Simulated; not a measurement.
The cell below belongs to a search over invented structures; it isn't taken from experiment.

Input and command of a plane-wave DFT calculation:

```yaml
crystal:
  lattice:
    - [4.0665426553, 0.0, 0.0]
    - [0.0, 9.8255978379, 0.0]
    - [0.0, 0.0, 3.4980808375]
  atoms:
    - { symbol: Ca, position: [0.0, 0.5, 0.6355045445] }
    - { symbol: Ca, position: [0.5, 0.0, 0.3644954555] }
    - { symbol: Cu, position: [0.5, 0.3350313331, 0.1415691285] }
    - { symbol: Cu, position: [0.5, 0.6649686669, 0.1415691285] }
    - { symbol: Cu, position: [0.0, 0.8350313331, 0.8584308715] }
    - { symbol: Cu, position: [0.0, 0.1649686669, 0.8584308715] }
    - { symbol: O, position: [0.5, 0.5, 0.3922899306] }
    - { symbol: O, position: [0.5, 0.8325351983, 0.8892664287] }
    - { symbol: O, position: [0.5, 0.1674648017, 0.8892664287] }
    - { symbol: O, position: [0.0, 0.0, 0.6077100694] }
    - { symbol: O, position: [0.0, 0.3325351983, 0.1107335713] }
    - { symbol: O, position: [0.0, 0.6674648017, 0.1107335713] }
basis:
  ecutwfc: 420
kpoints:
  mp_grid: { grid: [8, 4, 8] }
hamiltonian:
  xc: pbe
scf:
  occupations: { method: gaussian, width: 0.1 }
output:
  forces: true
  stress: true
  eigenvalues: true
relax:
  adjacent_minimum: "off"
  f_tol: 0.01
  max_steps: 30
  cell: { stress_tol: 0.1, fix: [volume] }
```

```bash
dft run input.yaml --threads 1 --pin off --max-ram 2560MiB --backend cpu --events-out ev --progress --plain --runs-dir out
```

Processor: AMD EPYC 9R45 96-Core Processor (Zen 5), 1 thread, on a host shared with other jobs.

Problem. Estimate time, memory and problem size.

Solution. About 2 min, peak memory 0.88 GiB. It solves 80 bands at 75 k points (after reduction by symmetry) with about 2727 plane waves, in 42 SCF iterations over 7 ionic steps.
